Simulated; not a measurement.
A crystal relaxed with r2SCAN has space group Pmn2_1 (No. 31) and a = 3.867 Å, b = 7.730 Å, c = 5.463 Å.

```json
{"atom": "Xx", "site": "2a", "x": "0.0000", "y": "0.6252", "z": "0.9996"}
{"atom": "P", "site": "2a", "x": "0.5000", "y": "0.6254", "z": "0.7497"}
{"atom": "Ga", "site": "2a", "x": "0.0000", "y": "0.1241", "z": "0.0002"}
{"atom": "P", "site": "2a", "x": "0.5000", "y": "0.1249", "z": "0.7506"}
```

The r2SCAN gap is direct at Γ: 1.89 eV. The lowest empty level at X lies only 19 meV higher, so the place of the conduction bottom isn't settled. HSE06 gives a direct gap of 2.27 eV at Γ. The lowest empty level at X lies only 9 meV higher, so the place of the conduction bottom isn't settled. Meshes: r2SCAN 6×4×6, HSE06 4×2×4. r2SCAN's ε∞ is 8.3 along all three axes, to this precision.

Q: Which element is Xx?
A. In
B. Al
C. B
D. Tl

A: B. Xx is Al: AlGaP₂ as one 8-atom ordering (Pmn2_1) on the zincblende lattice. Al is surrounded by 4 P at 2.37 Å; P is surrounded by 3 Al at 2.37 Å and 1 Ga at 2.37 Å; Ga is surrounded by 4 P at 2.36–2.37 Å; P is surrounded by 3 Ga at 2.36–2.37 Å and 1 Al at 2.37 Å.

The calculation is spin-unpolarised, and the structure need not be a phase that has been made.

The meshes of the hybrids are coarse, so their gaps aren't converged to the digits shown.

Timing: 7 timed runs behind this (inputs of 8 atoms) needed 13 s to 2.5 min of wall time each (median 30 s), on 4 threads of Arm Neoverse V2. Of these: r2SCAN single point, 14 s; r2SCAN relaxation, 30 s; HSE06 single point, 72 s. This isn't a like-for-like benchmark. The hosts were shared with other jobs. The program was a development build.
